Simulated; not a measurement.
**Structure search for Dy3C**

Theory: DFT PBE, scalar-relativistic, plane waves, PAW, and for the lanthanide a 4f-in-core norm-conserving potential. Settings: cutoff 630 eV, Γ-centred meshes spaced at most about 0.3 Å⁻¹, and about 0.25 Å⁻¹ or finer for metals (2π included), Gaussian smearing. No spin polarisation.

Formation energies are uncorrected and refer to the elements' standard structures at the same level.

These are static total energies at zero pressure. Only the structures computed here compete, so a lower one can exist. In I4/mmm, C222 an odd number of valence electrons (the lanthanide is held trivalent, its 4f shell in the core) allows no gap without spin; another valence of the lanthanide, a larger cell or a magnetic state could open one. The reference form of C is held partly by dispersion forces, which this level lacks.

Invented guesses were relaxed alike, and ends that match in structure were merged. ΔE counts from the first row. Coordination counts Dy atoms around C (those within 1.25 times the shortest such distance or 1.15 times the sum of covalent radii, 1.27 where that leaves under three). The ends were matched against large subsets of the Crystallography Open Database and the Materials Project, so a missing match doesn't prove that a structure is unreported.

```json
{"#": "1", "reached from": "random cell", "type and space group": "I4/mmm (No. 139)", "atoms": "4", "Å³/atom": "24.0", "coordination": "C 6", "ΔE (meV/atom)": "0", "gap on mesh (eV)": "0.00", "in databases": "no match"}
{"#": "2", "reached from": "random cell", "type and space group": "P6_3/mcm (No. 193)", "atoms": "8", "Å³/atom": "26.3", "coordination": "C 6", "ΔE (meV/atom)": "25", "gap on mesh (eV)": "0.00", "in databases": "no match"}
{"#": "3", "reached from": "InHg3 type (C222)", "type and space group": "C222 (No. 21)", "atoms": "4", "Å³/atom": "25.9", "coordination": "C 4", "ΔE (meV/atom)": "182", "gap on mesh (eV)": "0.00", "in databases": "no match"}
```

The lowest: Space group I4/mmm (No. 139), tetragonal, a = 3.617 Å, c = 14.705 Å. Dy on a site of symmetry 4mm has 1 C at 2.40 Å and 12 Dy at 3.51–3.62 Å; Dy on a site of symmetry 4/mmm has 4 C at 2.56 Å and 12 Dy at 3.51–3.62 Å; around C lie 2 Dy at 2.40 Å and 4 Dy at 2.56 Å. Its energy over the elements is −0.12 eV/atom. It lies below the elements, which doesn't yet make it stable against other compounds or structures. An observed structure of this formula, if there is one, may be missing.

```cif
data_structure
_symmetry_space_group_name_H-M 'I4/mmm'
_symmetry_Int_Tables_number 139
_cell_length_a 3.6172
_cell_length_b 3.6172
_cell_length_c 14.7048
_cell_angle_alpha 90.000
_cell_angle_beta 90.000
_cell_angle_gamma 90.000
_cell_volume 192.40
loop_
_atom_site_label
_atom_site_type_symbol
_atom_site_symmetry_multiplicity
_atom_site_Wyckoff_symbol
_atom_site_fract_x
_atom_site_fract_y
_atom_site_fract_z
_atom_site_occupancy
Dy1 Dy 4 e 0.00000 0.00000 0.16299 1
Dy2 Dy 2 b 0.50000 0.50000 0.00000 1
C1 C 2 a 0.00000 0.00000 0.00000 1
```

The second: Space group P6_3/mcm (No. 193), hexagonal, a = 6.278 Å, c = 6.153 Å. Dy has 2 C at 2.43 Å, 2 Dy at 3.26 Å, 4 Dy at 3.61 Å and 6 Dy at 3.82–3.97 Å; C has 6 Dy at 2.43 Å and 2 C at 3.08 Å. Counting Dy atoms around C, the first and the second both have C 6. Cells relaxed within their symmetry can be saddle points.

```yaml
crystal:
  lattice:
    - [6.27842, 0.00000, 0.00000]
    - [-3.13921, 5.43727, 0.00000]
    - [0.00000, 0.00000, 6.15257]
  atoms:
    - { symbol: Dy, position: [0.29969, 0.00000, 0.75000] }
    - { symbol: Dy, position: [0.00000, 0.29969, 0.75000] }
    - { symbol: Dy, position: [0.70031, 0.70031, 0.75000] }
    - { symbol: Dy, position: [0.70031, 0.00000, 0.25000] }
    - { symbol: Dy, position: [0.00000, 0.70031, 0.25000] }
    - { symbol: Dy, position: [0.29969, 0.29969, 0.25000] }
    - { symbol: C, position: [0.00000, 0.00000, 0.00000] }
    - { symbol: C, position: [0.00000, 0.00000, 0.50000] }
```

Some structure types and database cells were kept out of the candidates from the start, so a known form may be missing.

The lanthanide is trivalent by construction, without f bands, f moments or other valences. The reference runs of the other elements, and any phases without the lanthanide, used 420 eV, which shifts energies against them by under 10 meV/atom. The lanthanide's reference is the lowest of its hcp, dhcp and fcc cells.
